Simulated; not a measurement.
All numbers below come from DFT PBE, scalar-relativistic, plane waves, PAW. Cutoff 420 eV, Γ-centred meshes of about 0.25 Å⁻¹ or finer for metals and 0.3 Å⁻¹ for insulators (2π included), Gaussian smearing. No spin polarisation.

Relaxed structures of SnBi4Te, with energies over the first row. Coordination counts Bi or Sn atoms around Te (for each partner element, those within 1.25 times its shortest distance or 1.15 times the sum of covalent radii, where it is the nearest in units of that sum or under 1.3; a plus sign parts groups by distance over the sum of covalent radii; the shortest distance is added where it exceeds 1.18 times the sum of covalent radii).

| # | form | sites | V (Å³/atom) | coordination | ΔE (meV/atom) |
| --- | --- | --- | --- | --- | --- |
| 1 | P3m1 | Sn 1b; Bi 1a, 1b, 1c, 1a; Te 1c | 36.0 | Te 3+3 | 0 |
| 2 | P4/nmm | Sn 2c; Bi 2c, 2c, 2c, 2c; Te 2c | 34.8 | Te 5 | 31 |
| 3 | P4/mmm | Sn 1a; Bi 2h, 2g; Te 1c | 34.3 | Te 6 | 44 |
| 4 | R-3m | Sn 3a; Bi 6c, 6c; Te 3b | 32.5 | Te 8 | 111 |
| 5 | Pmmm | Sn 1g; Bi 2s, 2t; Te 1a | 31.3 | Te 12 from 3.7 Å | 183 |

A further structure, relaxed alike:

```
CELL_PARAMETERS angstrom
4.59069 0.00000 0.00000
-2.29534 3.97565 0.00000
0.00000 0.00000 11.24339
ATOMIC_POSITIONS crystal
Sn 0.00000 0.00000 0.00000
Bi 0.66667 0.33333 0.32681
Bi 0.33333 0.66667 0.67319
Bi 0.66667 0.33333 0.83463
Bi 0.33333 0.66667 0.16537
Te 0.00000 0.00000 0.50000
```

Question: Where does it fall in the ranking, and at what energy?

Answer: It falls between rows 3 and 4, 59 meV/atom above row 1, with space group P-3m1 (No. 164) and 34.2 Å³/atom. Counting Bi or Sn atoms around Te, this cell has Te 6 and row 1 has Te 3+3. Sn has 6 Bi at 3.24 Å; around Bi on its first site lie 3 Bi at 3.21 Å and 3 Te at 3.29 Å; Bi on its second site is surrounded by 3 Bi at 3.21 Å and 3 Sn at 3.24 Å; Te has 6 Bi at 3.29 Å.

The k mesh leaves some 4 meV/atom of noise in the energy of each metallic cell. Spin–orbit coupling, which can matter for Bi and Te, is left out. Cells relaxed within their symmetry can be saddle points.

Timing: 6 of the runs behind this (PBE cell relaxation; inputs of 6 to 12 atoms) took 2.4 to 9.7 min of wall time each (median 3.8 min), on 1 to 4 threads of Intel Xeon Platinum 8259CL (Skylake/Cascade Lake). Launch command of the longest: `dft run input.yaml --threads 1 --pin off --max-ram 2560MiB --backend cpu --events-out ev --progress --plain --runs-dir out`. The hosts were shared, and the program was a development build.
